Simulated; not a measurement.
**CdTe: a single-point run**

Aim: a sound single-point run of CdTe. The structure is shown as the input types it. The cell is built on a prototype (CsCl type) and needn't be the phase found in nature.

Program: an electronic-structure code. Level of theory: density functional or hybrid calculation with the settings of its input, plane waves (as first typed). These are calculated values, not measurements.

7 further runs of the same task are left out: 7 that didn't finish.

**1. Starting point**

The structure is cubic, space group Pm-3m (No. 221). The conventional cell has a = 3.761 Å, b = 3.761 Å, c = 3.761 Å, α = 90.00°, β = 90.00°, γ = 90.00°. Cd (site symmetry m-3m) has 8 Te at 3.26 Å as nearest neighbours. Around Te (site symmetry m-3m) lie 8 Cd at 3.26 Å.

As a file:

```
Cd Te
1.0
     3.76108    0.00000    0.00000
     0.00000    3.76108    0.00000
     0.00000    0.00000    3.76108
Cd Te
1 1
Direct
  0.00000 0.00000 0.00000
  0.50000 0.50000 0.50000
```

**2. The run**

Contents of input.yaml:

```yaml
crystal:
  lattice:
    - [3.761075369, 0.0, 0.0]
    - [0.0, 3.761075369, 0.0]
    - [0.0, 0.0, 3.761075369]
  atoms:
    - { symbol: Cd, position: [0.0, 0.0, 0.0] }
    - { symbol: Te, position: [0.5, 0.5, 0.5] }
kpoints:
  mp_grid: { grid: [4, 4, 4] }
hamiltonian:
  xc: hse06
scf:
  occupations: { method: fermi_dirac, width: 0.02 }
  n_extra_bands: 4
  n_bands: 12
output:
  forces: true
  stress: true
  eigenvalues: true
```

The run is started by

```console
$ dft run input.yaml --threads 4 --pin off --max-ram 3686MiB --backend cpu --events-out ev --progress --plain --runs-dir out
```

What it wrote:

```text
Error: YAML parse error: error: line 16 column 3: unknown field `n_bands`, expected one of max_iter, algorithm, n_extra_bands, self_checks, convergence, lower_state_search, omitted_lower_state_checks, lower_solution_reach, mixing, occupations, eigensolver, initial_density, exx
  --> <input>:16:3
   |
14 |   occupations: { method: fermi_dirac, width: 0.02 }
15 |   n_extra_bands: 4
16 |   n_bands: 12
   |   ^ unknown field `n_bands`, expected one of max_iter, algorithm, n_extra_bands, self_checks, convergence, lower_state_search, omitted_lower_state_checks, lower_solution_reach, mixing, occupations, eigensolver, initial_density, exx
17 | output:
18 |   forces: true
   |
```

Wall time 0.01 s (4 threads, shared host); peak memory 0.05 GiB.

**3. Diagnosis**

Nothing was computed: the input was turned down at the start. The line that matters: «line 16 column 3: unknown field `n_bands`, expected one of max_iter, algorithm, n_extra_bands, self_checks, convergence, ...»

In the input, scf.n_bands is 12. The input holds a keyword that this program doesn't have at that place; such names come from other codes or other sections.

The cure: delete scf.n_bands.

**4. The mended run**

input.yaml: that of step 2 with these lines changed.

```diff
@@ -15,3 +15,2 @@
   n_extra_bands: 4
-  n_bands: 12
 output:
```

The run is started by

```console
$ dft run input.yaml --threads 4 --pin off --max-ram 3686MiB --backend cpu --events-out ev --progress --plain --runs-dir out
```

The main lines of its log:

```text
[...]
Basis set: ecut = 420 eV, 1021 PW (Γ), exchange–correlation on 54×54×54 points (8 copies of the dense FFT grid, shifted against one another)
[...]
k-points: 10 of 64
[...]
SCF iter   1: F=—  HF=-15234.145582 eV  |F-HF|=—  |Δ(HF+E_count)|=         —  Δρ=3.31e-3  dr2=1.40e-2  ethr=1.77e-3  ⟨swp⟩=7.4  Hψ=873  notcnv=0
preconditioner: auto → Kerker (q_TF=auto, 2.556 Å⁻¹)  [metal: Δε(μ)=0.041 eV  Ē_g=10.997 eV  σ=0.020 eV  W_gap=0.47  n_scr=18 (ndim 8)  ℏωp=21.6 eV  f_vac=0.000  D(μ)=9.41/eV (n_scr^D=170)]
SCF iter   2: F=—  HF=-15234.144652 eV  |F-HF|=—  |Δ(HF+E_count)|=   9.29e-4  Δρ=1.91e-3  dr2=5.31e-3  ethr=3.88e-5  ⟨swp⟩=2.9  Hψ=455  notcnv=0  defer=3
[...]
SCF iter   3: F=—  HF=-15242.223911 eV  |F-HF|=—  |Δ(HF+E_count)|=   1.89e-8  Δρ=9.63e-6  dr2=2.39e-8  ethr=8.31e-10  ⟨swp⟩=3.1  Hψ=534  notcnv=0
SCF iter   4: F=-15242.223911 eV  HF=-15242.223911 eV  |F-HF|=1.56e-9  |Δ(HF+E_count)|=   4.02e-9  Δρ=3.87e-6  dr2=3.58e-9  ethr=6.42e-11  ⟨swp⟩=3.4  Hψ=519  notcnv=0
[...]
Free energy (F): -15242.223911 eV
[...]
E sigma→0 (E₀):  -15242.221201 eV
[...]
Fermi energy:    11.964862 eV
[...]
  P = ⅓ Tr σ = 1.0461 GPa (10.461 kbar)
[...]
```

Run time: 5 s. Hardware: 4 threads of an x86-64 CPU, shared host; peak memory 0.91 GiB.

**5. Summary of results**

| quantity | value |
| --- | --- |
| first try | refused |
| cause | a key that the program doesn't have there |
| second try | converged, 19 SCF cycles |
| energy (zero set by the potentials) | -15242.2239 eV |
| pressure | 1.05 GPa |
| gap on the mesh | none (metal on this mesh) |
| largest force | 0.000 eV/Å |

The second try converges in 19 SCF cycles.
